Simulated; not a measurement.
Level of theory: DFT PBE, scalar-relativistic, plane waves, PAW. All cells share a 420 eV cutoff and Γ-centred k meshes spaced at most about 0.3 Å⁻¹ (2π included). No spin polarisation.

Temperature and zero-point effects are left out.

Compare these two cells of ScAl₃N₄, each relaxed at this level.

A.

```xyz
16
Lattice="6.4832 0.0000 0.0000 0.0000 5.6099 0.0000 0.0000 0.0000 5.0647" Properties=species:S:1:pos:R:3 pbc="T T T"
Sc    0.0000    4.6931    5.0182
Sc    3.2416    0.9168    2.4859
Al    0.0000    1.0029    2.5571
Al    3.2416    4.6070    0.0248
Al    1.6227    1.8949    0.0228
Al    4.8643    3.7150    2.5552
Al    1.6189    3.7150    2.5552
Al    4.8605    1.8949    0.0228
N     0.0000    1.0975    4.4636
N     0.0000    4.7201    2.1203
N     1.5179    1.9298    1.9254
N     4.9652    1.9298    1.9254
N     3.2416    4.5124    1.9312
N     3.2416    0.8898    4.6526
N     4.7595    3.6802    4.4577
N     1.7236    3.6802    4.4577
```

B.

```xyz
8
Lattice="-2.2700 2.2700 4.4967 2.2700 -2.2700 4.4967 2.2700 2.2700 -4.4967" Properties=species:S:1:pos:R:3 pbc="T T T"
Sc    0.0000    0.0000    4.4967
Al    2.2700    0.0000    2.2484
Al    0.0000    2.2700    2.2484
Al    0.0000    0.0000    0.0000
N     1.2088   -1.2088    5.6808
N     1.0612    1.0612   -1.1841
N     1.2088    1.2088    3.3127
N    -1.2088    1.2088    5.6808
```

Question: Which is lower in energy, and by how much?

Answer: A is lower, by 54 meV/atom. A has Sc and Al ordered on wurtzite sites, space group Pmn2_1 (No. 31), 11.5 Å³/atom and a gap of 3.68 eV on its mesh; B has Sc and Al ordered on zinc blende sites, space group I-42m (No. 121), 11.6 Å³/atom and a gap of 2.90 eV. In A, Sc is surrounded by 4 N at 2.08–2.17 Å, 1 N at 2.90 Å and 12 Al at 3.11–3.25 Å; Al on a site of symmetry m is surrounded by 4 N at 1.89–1.94 Å, 4 Sc at 3.12–3.24 Å, 8 Al at 3.14–3.32 Å and 1 N at 3.16 Å; N on a site of symmetry m has 3 Al at 1.91 Å and 1 Sc at 2.09 Å; 3 more sites not described. In B, Sc has 4 N at 2.08 Å and 12 Al at 3.20–3.21 Å; Al on a site of symmetry -4 has 4 N at 1.93 Å, 4 Sc at 3.20 Å and 8 Al at 3.20–3.21 Å; around N lie 3 Al at 1.91–1.93 Å and 1 Sc at 2.08 Å; 1 more site not described. Both come from invented guesses.

Kohn–Sham gaps at this level usually fall short of measured ones. Cells relaxed within their symmetry can be saddle points.
